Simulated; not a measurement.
**Relaxing tungsten (hcp)**

Theory: DFT, BLYP, plane waves (420 eV) with PAW, scalar-relativistic. (PAW data from PBE, frozen cores regenerated.)

k-point mesh 13×13×7, Fermi-Dirac smearing 0.1 eV, no spin polarisation. Cell and atoms relax.

Starting structure:

```yaml
crystal:
  lattice:
    - [2.8194054199, 0.0, 0.0]
    - [-1.40970271, 2.4416767172, 0.0]
    - [0.0, 0.0, 4.6040890507]
  atoms:
    - { symbol: W, position: [0.3333333333, 0.6666666667, 0.25] }
    - { symbol: W, position: [0.6666666667, 0.3333333333, 0.75] }
hamiltonian:
  xc: blyp
  pseudopotentials:
    kind: paw
    paw:
      W: "pseudopotentials/W.paw"
basis:
  ecutwfc: 420
  fft_grid_basis: typed
kpoints:
  mp_grid: { grid: [13, 13, 7], shift: [0, 0, 0] }
magnetization:
  spin_polarized: false
scf:
  occupations: { method: fermi_dirac, width: 0.1 }
relax:
  max_steps: 60
  f_tol: 0.01
  cell: {}
```

Task: The pressure at the start is 20.6 GPa. By how much does the volume change?

Result: From 15.85 to 17.12 Å³ per atom, 8.0 %. The final cell has a = 2.804 Å, c = 5.031 Å (c/a = 1.795).

Task: How much energy does the relaxation gain?

Result: 129.5 meV per atom.

Path of the relaxation (the plane waves are chosen anew near the end, which can shift the energy a little):

```json
{"step": "0", "E − E(final) (meV/atom)": "129.46", "V (Å³/atom)": "15.847", "P (GPa)": "20.61", "max force (eV/Å)": "0.000"}
{"step": "1", "E − E(final) (meV/atom)": "52.51", "V (Å³/atom)": "17.520", "P (GPa)": "-6.99", "max force (eV/Å)": "0.000"}
{"step": "2", "E − E(final) (meV/atom)": "22.09", "V (Å³/atom)": "17.188", "P (GPa)": "-2.19", "max force (eV/Å)": "0.000"}
{"step": "3", "E − E(final) (meV/atom)": "18.47", "V (Å³/atom)": "16.808", "P (GPa)": "6.36", "max force (eV/Å)": "0.000"}
{"step": "4", "E − E(final) (meV/atom)": "1.66", "V (Å³/atom)": "17.107", "P (GPa)": "-0.16", "max force (eV/Å)": "0.000"}
{"step": "5", "E − E(final) (meV/atom)": "0.49", "V (Å³/atom)": "17.119", "P (GPa)": "0.04", "max force (eV/Å)": "0.000"}
{"step": "6", "E − E(final) (meV/atom)": "0.49", "V (Å³/atom)": "17.121", "P (GPa)": "0.00", "max force (eV/Å)": "0.000"}
{"step": "7", "E − E(final) (meV/atom)": "0.00", "V (Å³/atom)": "17.121", "P (GPa)": "0.02", "max force (eV/Å)": "0.000"}
{"step": "8", "E − E(final) (meV/atom)": "0.00", "V (Å³/atom)": "17.123", "P (GPa)": "0.00", "max force (eV/Å)": "0.000"}
{"step": "9", "E − E(final) (meV/atom)": "0.00", "V (Å³/atom)": "17.123", "P (GPa)": "0.00", "max force (eV/Å)": "0.000"}
```

Timing: the BLYP relaxation behind this (2 atoms in its input) took 12 s on 2 threads (processor not recorded). The program was a development build.
